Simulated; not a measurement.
## Cd started on a K site next to K started on a Zn site in cubic perovskite KZnF3, 40 atoms, charge 0

Method: DFT, PBEsol, PAW, plane waves.

Command:

```sh
dft run in.yaml --threads 8 --pin off --max-ram 118750MiB --runs-dir r --events-out ev --progress --plain --backend cuda --devices 0,
```

The input less its lattice and atoms:

```yaml
crystal:
  symmetry: { detect: false }
kpoints:
  mp_grid: { grid: [1, 1, 1], shift: [0.25, 0.25, 0.25] }
hamiltonian:
  xc: pbesol
scf:
  occupations: { method: fermi_dirac, width: 0.01 }
relax:
  f_tol: 0.03
  max_steps: 80
  escape_saddle: false
  adjacent_minimum: "off"
output:
  forces: true
  eigenvalues: true
  populations: true
```

Start:

```
K Cd Zn F
1.0
     8.10453    0.00000    0.00000
     0.00000    8.10453    0.00000
     0.00000    0.00000    8.10453
K Cd Zn F
8 1 7 24
Direct
  0.00084 0.99996 0.99963
  0.99330 0.99976 0.49905
  0.00433 0.49803 0.99874
  0.00233 0.50217 0.50225
  0.50320 0.99818 0.99709
  0.49782 0.99939 0.50105
  0.50092 0.49708 0.99999
  0.24933 0.24996 0.25219
  0.50332 0.50068 0.49782
  0.24629 0.24862 0.75108
  0.24922 0.74841 0.25037
  0.25034 0.74545 0.75015
  0.74901 0.24978 0.24993
  0.74749 0.24975 0.74754
  0.75233 0.74408 0.24710
  0.75253 0.74760 0.75166
  0.24979 0.25075 0.99838
  0.24964 0.25144 0.50074
  0.25139 0.74783 0.00519
  0.24914 0.75122 0.49973
  0.74625 0.25031 0.00018
  0.74935 0.25329 0.50023
  0.75485 0.74833 0.99986
  0.75139 0.74698 0.49896
  0.00097 0.24866 0.25075
  0.99663 0.24730 0.75214
  0.99960 0.74741 0.24594
  0.99883 0.75277 0.75110
  0.49562 0.25085 0.24973
  0.49832 0.25114 0.74604
  0.50217 0.74956 0.25521
  0.50175 0.75189 0.74790
  0.24834 0.99787 0.25239
  0.25398 0.99891 0.75091
  0.24839 0.49890 0.25176
  0.24765 0.49861 0.75483
  0.75179 0.00153 0.25229
  0.75438 0.99961 0.74637
  0.74487 0.49875 0.24552
  0.75126 0.49705 0.74959
```

Steps:

```csv
step,energy less the first (eV),largest force component (eV/Å)
start,0.000,5.490
1,-3.260,1.896
2,-4.100,0.458
3,-4.419,0.288
4,-4.681,0.224
5,-5.031,0.273
6,-5.302,0.223
7,-5.477,0.143
8,-5.550,0.046
9,-5.582,0.025
10,-5.584,0.052
11,-5.586,0.004
```

A structure on the way, about -4.10 eV from the start:

```xyz
40
Lattice="8.1045 0.0000 0.0000 0.0000 8.1045 0.0000 0.0000 0.0000 8.1045" Properties=species:S:1:pos:R:3 pbc="T T T"
K     0.0286    0.0143    0.0150
K     0.0012    0.0020    4.0145
K     0.0290    3.9927    0.0049
K     0.0275    4.0191    4.0240
K     4.0212    0.0061    0.0009
K     4.0119    0.0106    4.0228
K     4.0171    4.0034    0.0011
K     2.0104    2.0000    2.0156
Cd    4.0704    4.0165    3.9388
Zn    2.0251    2.0317    6.0565
Zn    2.0239    6.0562    2.0343
Zn    2.0243    6.0695    6.0831
Zn    6.0665    2.0075    2.0182
Zn    6.0739    2.0231    6.0679
Zn    6.0799    6.0515    2.0233
Zn    6.0779    6.0653    6.0872
F     2.0682    2.0092    7.9039
F     2.2068    2.2734    4.2115
F     2.0636    6.0646    8.0919
F     2.0800    5.9893    4.0935
F     6.0238    2.0002    8.0708
F     5.9923    2.1669    4.0749
F     6.0449    6.0808    8.1033
F     5.9650    5.9077    4.0628
F     7.9076    2.0320    2.0364
F     8.0705    2.0091    6.0506
F     8.0654    6.0216    2.0310
F     8.0874    6.0948    6.0754
F     4.2115    2.1951    2.1866
F     4.0883    2.1556    5.9596
F     4.0890    5.9744    2.1714
F     4.0603    5.9682    5.9733
F     2.0280    7.8960    2.0769
F     2.0733    8.0736    6.0300
F     2.2217    4.2054    2.1988
F     2.0517    4.0908    6.0649
F     6.0503    8.0611    2.0834
F     6.0455    8.0907    6.0232
F     5.9739    4.0648    2.0838
F     6.0240    4.0512    6.0356
```

End:

```xyz
40
Lattice="8.1045 0.0000 0.0000 0.0000 8.1045 0.0000 0.0000 0.0000 8.1045" Properties=species:S:1:pos:R:3 pbc="T T T"
K     8.0368    8.0342    7.9725
K     8.0106    8.0614    4.1378
K     8.0790    3.9952    0.0552
K     0.0332    4.1272    4.2439
K     4.0280    8.0513    7.9953
K     4.0537    0.0219    3.9975
K     4.0914    4.0213    7.9614
K     1.9054    1.9455    2.0649
Cd    4.1145    4.1527    3.6675
Zn    2.0584    2.0573    6.0361
Zn    2.0480    6.0362    2.0026
Zn    2.0556    6.0694    6.0869
Zn    6.0330    1.9913    1.9817
Zn    6.0585    2.0488    6.0490
Zn    6.1080    6.0885    1.9941
Zn    6.0637    6.0599    6.0787
F     1.6789    1.7372    7.8480
F     2.6021    2.6312    4.2816
F     1.9099    6.3332    8.1005
F     2.4348    5.5936    4.1405
F     6.3729    1.9425    8.0470
F     5.5390    2.4088    4.1045
F     6.2147    6.1508    8.0891
F     5.7777    5.7632    4.0622
F     7.7674    2.4551    2.4192
F     8.0568    1.9867    5.6871
F     8.0780    5.7009    2.1453
F     8.0950    6.1561    5.9158
F     4.2255    1.6521    1.7655
F     4.0965    1.9674    6.4084
F     4.1310    6.3940    1.9609
F     4.0756    6.0390    6.2507
F     1.7868    7.7819    2.5710
F     2.0732    8.0615    5.7298
F     2.5886    4.2229    1.8915
F     1.8839    4.1091    6.4301
F     6.4050    8.0491    2.1724
F     6.0292    8.0840    5.8885
F     5.6141    4.1086    1.9487
F     6.1810    4.0685    6.2318
```

The calculation finished and met its thresholds.

Time: 12 s of wall time on one NVIDIA GB300 with 8 processor threads, on a host shared with other runs; peak host memory 1.8 GiB.

Question: How much energy did the relaxation gain, and which atom moved most?

Answer: 5.59 eV in 11 steps, from a start with small random displacements (the gain also holds any tilting of the ideal host); atom 18 (F) moved 0.86 Å, the median atom 0.25 Å (drift of the whole cell removed).

The one k point has no symmetry partners, which can distort the end along one axis.
